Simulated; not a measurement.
The elements of this relaxed trial crystal are hidden behind letters.

```
lattice vectors (Å)
   4.3826    0.0000    0.0000
  -2.1913    3.7955    0.0000
   0.0000    0.0000   21.6655
fractional positions
X 0.6667 0.3333 0.8332
X 0.3333 0.6667 0.3332
Z 0.6667 0.3333 0.1668
Z 0.6667 0.3333 0.5004
Z 0.3333 0.6667 0.0004
Z 0.3333 0.6667 0.6668
Q 0.6667 0.3333 0.2914
Q 0.6667 0.3333 0.6249
Q 0.6667 0.3333 0.9582
Q 0.3333 0.6667 0.1249
Q 0.3333 0.6667 0.4582
Q 0.3333 0.6667 0.7914
```

All numbers below come from an electronic-structure code, DFT PBE, scalar-relativistic, plane waves, PAW. The final run on the 12-atom cell used 420 eV, a Γ-centred 12×12×2 mesh, 0.10 eV smearing and no spin polarisation.

```
Space group                                 : P6_3mc (No. 186)
Conventional cell                           : a = 4.383 Å, c = 21.665 Å
Volume per atom                             : 30.03 Å³
Density                                     : 4.90 g/cm³
Formation energy                            : −0.16 eV/atom
Gap on the 12×12×2 mesh of the 12-atom cell : 0.04 eV by band count, less than the smearing, so the run treats it as a metal
```

Energies are uncorrected and count from the elements' standard states at the same level.

Task: X is a p-block element of period 3, Z is a p-block element of period 4 and Q is a p-block element of period 5. Which elements are they?

Result: X = Al, Z = Ga, Q = Sb, so the formula is AlGa2Sb3. Density times volume gives a mean mass of 4.90 × 30.03/1.6605 = 88.6 u per atom, and this set has 88.6 u. Al has 4 Sb at 2.69–2.71 Å; around Ga on its first site lie 4 Sb at 2.69–2.70 Å; around Sb on its first site lie 3 Al at 2.69 Å and 1 Ga at 2.70 Å; 3 more sites not described. Other sets within the hints have nearly the same mass, so mass alone doesn't settle it; this one was computed.

These runs have no spin–orbit coupling, which can matter for Sb. A later test with randomly moved atoms came back to the same energy, though modes that don't fit the test's cell weren't probed.

Wall times with 12 atoms in the input, where recorded: PBE single point, 6.8 s; PBE cell relaxation, 1.7 min. They ran on 4 threads of Arm Neoverse V1. Launch command: `dft run input.yaml --threads 4 --pin off --max-ram 8192MiB --backend cpu --events-out ev --progress --plain --runs-dir out`. This isn't a like-for-like benchmark. The hosts were shared, so the times are rough. The program was a development build.
